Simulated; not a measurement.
An input:

```yaml
crystal:
  lattice:
    - [5.2859348041, 0.0, 0.0]
    - [-2.642967402, 4.5777538231, 0.0]
    - [0.0, 0.0, 3.3169875218]
  atoms:
    - { symbol: Lu, position: [1.0, 1.0, 0.0] }
    - { symbol: Lu, position: [0.3333333333, 0.6666666667, 0.5] }
    - { symbol: Lu, position: [0.6666666667, 0.3333333333, 0.5] }
hamiltonian:
  xc: pbe
  pseudopotentials:
    kind: paw
    paw:
      Lu: "pseudopotentials/Lu.paw"
basis:
  ecutwfc: 420
  fft_grid_basis: typed
kpoints:
  mp_grid: { grid: [8, 8, 10], shift: [0, 0, 0] }
magnetization:
  spin_polarized: false
scf:
  occupations: { method: fermi_dirac, width: 0.1 }
  lower_state_search: "off"
output:
  stress: true
```

Output

```
Engine: dft, x86_64-unknown-linux-gnu
Pseudopotentials: kind: paw
Pseudopotential: Lu, paw, valence charge 25, recommended cutoff 420 eV (normal) 
Functional definition: PBE
  parameter kappa = 0.804
  parameter beta = 0.06672455060314922
  exchange = pbe_x(kappa = kappa, mu = beta*pi^2/3)
  correlation = pbe_c(beta = beta)
Crystal: 3 atoms, lattice volume = 80.263 Å³
Basis set: ecut = 420 eV, 1577 PW (Γ)
Bands: 45, of which v1, the nominal top of the filled ones, is band 38 counted from 1 (37 counted from 0)
Symmetry: 24 space group operations
Space group: P6/mmm (ITA 191), of the structure as read, at distance tolerance 4.3e-5 Å
k-points: 60 of 640
Non-local potential: Lu, projectors of the file, l = 0: 3, l = 1: 2, l = 2: 2, l = 3: 3
PAW form: soft (Blöchl's): semilocal exchange-correlation on the pseudo side does not see the compensation charge
PAW one-centre angular grid: Lu, 590 points (default); XC on 64 Gauss nodes
Initial density: superposition of atomic densities (neutral atoms: chi_scale 0, normalization atom), corrected by the library's trained network
Initial wavefunctions: pseudopotential atomic-orbital guess
Functional: x = pbe(κ = 0.804, μ = 0.2195149727645171), c = pbe(β = 0.06672455060314922)
SCF iter   1: F=—  HF=-44197.012005 eV  |F-HF|=—  |Δ(HF+E_count)|=         —  Δρ=3.09e-3  dr2=6.70e-3  ethr=1.77e-3  ⟨swp⟩=6.5  Hψ=10965  notcnv=0
SCF iter   2: F=—  HF=-44197.002872 eV  |F-HF|=—  |Δ(HF+E_count)|=   9.13e-3  Δρ=2.14e-3  dr2=3.45e-3  ethr=8.93e-6  ⟨swp⟩=3.1  Hψ=6636  notcnv=0
SCF iter   3: F=—  HF=-44197.002263 eV  |F-HF|=—  |Δ(HF+E_count)|=   6.09e-4  Δρ=1.32e-3  dr2=1.33e-3  ethr=4.61e-6  ⟨swp⟩=3.5  Hψ=6514  notcnv=0
SCF iter   4: F=—  HF=-44197.001856 eV  |F-HF|=—  |Δ(HF+E_count)|=   4.08e-4  Δρ=6.48e-4  dr2=2.93e-4  ethr=1.78e-6  ⟨swp⟩=2.0  Hψ=4296  notcnv=0
SCF iter   5: F=—  HF=-44197.001829 eV  |F-HF|=—  |Δ(HF+E_count)|=   2.65e-5  Δρ=2.33e-4  dr2=4.29e-5  ethr=3.90e-7  ⟨swp⟩=3.0  Hψ=5768  notcnv=0
SCF iter   6: F=—  HF=-44197.001808 eV  |F-HF|=—  |Δ(HF+E_count)|=   2.13e-5  Δρ=8.37e-5  dr2=3.74e-6  ethr=5.71e-8  ⟨swp⟩=3.5  Hψ=6966  notcnv=0
SCF iter   7: F=—  HF=-44197.001793 eV  |F-HF|=—  |Δ(HF+E_count)|=   1.44e-5  Δρ=3.56e-5  dr2=6.20e-7  ethr=4.99e-9  ⟨swp⟩=4.0  Hψ=6901  notcnv=0
SCF iter   8: F=—  HF=-44197.001794 eV  |F-HF|=—  |Δ(HF+E_count)|=   4.16e-7  Δρ=1.52e-5  dr2=9.76e-8  ethr=1.33e-10  ⟨swp⟩=5.6  Hψ=18119  notcnv=0
SCF iter   9: F=-44197.001794 eV  HF=-44197.001794 eV  |F-HF|=2.41e-8  |Δ(HF+E_count)|=   1.91e-7  Δρ=6.39e-6  dr2=2.38e-8  ethr=1.30e-10  ⟨swp⟩=6.9  Hψ=15353  notcnv=0
SCF 1 converged in 9 iterations: F = -44197.001794 eV  dr2 = 2.38e-8
SCF converged after 9 iterations
Free energy (F): -44197.001794 eV
Harris-Foulkes:  -44197.001794 eV  (|F-HF|=2.41e-8)
Internal energy: -44196.844344 eV  (E = F + TS)
E sigma→0 (E₀):  -44196.923069 eV
Entropy (-TS):   -0.157449 eV (-52.483 meV/atom)
Fermi energy:    15.015780 eV
--- Per-component energies (eV) ---
  E_band       = 98.082894
  E_kinetic    = 1260.860038
  E_local      = -19624.598581  (includes V_loc(G=0)·N_el)
  E_nonlocal   = 1729.270257
  E_hartree    = 8227.312625
  E_xc         = -655.939624
  E_vxc        = -776.737209  (∫ρ·V_xc dr)
  E_paw        = -22123.618057  (= ΣΔE_a)
  E_vpaw       = 1054.678353  (= ΣTr[D̂ρ^β])
  E_aug_tail   = 0.000107  (compensation charges beyond the density's cutoff)
  E_ewald      = -13010.131110
  E_smearing   = -0.157449  (= −TS)
  E_closure    = 0.000000  (closes the sum)
  Σ components = -44197.001794   (vs F -44197.001794, Δ=0.00e0)
--- Stress (GPa, compression-positive) ---
        4.253484      -0.000000      -0.000000
       -0.000000       4.253484      -0.000000
       -0.000000      -0.000000       4.051692
  P = ⅓ Tr σ = 4.1862 GPa (41.862 kbar)
```

Command:

```sh
dft run input.yaml --threads 1 --pin off --max-ram 3584MiB --backend cpu --events-out ev --progress --plain --runs-dir out
```

On 1 thread of Intel(R) Xeon(R) Platinum 8259CL CPU @ 2.50GHz (Skylake/Cascade Lake) (shared host) this took about 21 s of wall time and 21 s of CPU time.
